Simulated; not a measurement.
## N started on an O site in rutile TiO2, 72 atoms, charge −1

All numbers come from an electronic-structure code (PAW, plane waves, no spin–orbit coupling) at the single k point (¼, ¼, ¼) without its symmetry partners. The atoms were relaxed with PBEsol in a fixed cell; other functionals are single points on those atoms unless said otherwise. The valence top and gap of the host come from its small cell on a dense mesh, with the band extrema sought between the mesh points, lined up by the mean potential, PBEsol gap 1.87 eV, HSE06 gap 3.40 eV. The charge correction uses an assumed dielectric constant of 100.

Cell: a = 9.183 Å, b = 9.183 Å, c = 8.817 Å, α = 90.00°, β = 90.00°, γ = 90.00°.

Nearest atoms after relaxation, from the placed atom (for vacancies from the middle of the vacant sites): Ti at 1.88 Å, Ti at 1.89 Å, Ti at 1.89 Å, O at 2.56 Å, O at 2.79 Å, O at 2.79 Å, O at 2.79 Å, O at 2.79 Å.

Chemical potentials μ are those of reference phases of the elements at zero temperature by the same functional (the usual solids, diamond for C, grey Sn, and the molecules H2, N2, O2, F2, Cl2, Br2 and S8).

| functional | E(defect) − E(host) − Σ nμ + q·E_VBM (eV) | monopole (eV) | alignment (eV) | formation energy at E_F = VBM (eV) | moment (μB) | wall time, shared host |
| --- | --- | --- | --- | --- | --- | --- |
| PBEsol | 5.27 | 0.02 | 0.01 | 5.30 | 0 (no spin) | 5.9 s on NVIDIA GB200 (relaxation) |

Q: Estimate the formation energy and moment that HSE06 gives on these atoms.

A: 6.46 eV at E_F = VBM (6.42 eV before the monopole term 0.02 eV and the alignment 0.02 eV), moment 0 (no spin).

HSE06 one-electron levels near the gap (the ten most localised at most), from the host's valence top, not corrected for the charge's images:

| level (eV) | spin | filling | atoms sharing it | element of the atom with most weight |
| --- | --- | --- | --- | --- |
| -0.23 | both | 2.00 | 41.3 | spread |
| 0.26 | both | 2.00 | 5.3 | N |
| 3.56 | both | 0.00 | 19.4 | Ti |
| 3.61 | both | 0.00 | 15.8 | Ti |
| 3.64 | both | 0.00 | 21.5 | Ti |

All elements are taken at their own reference at once; growth conditions shift these energies, within the limits that competing phases set.

One k point and a cell of this size can leave errors of several tenths of an eV in such numbers.
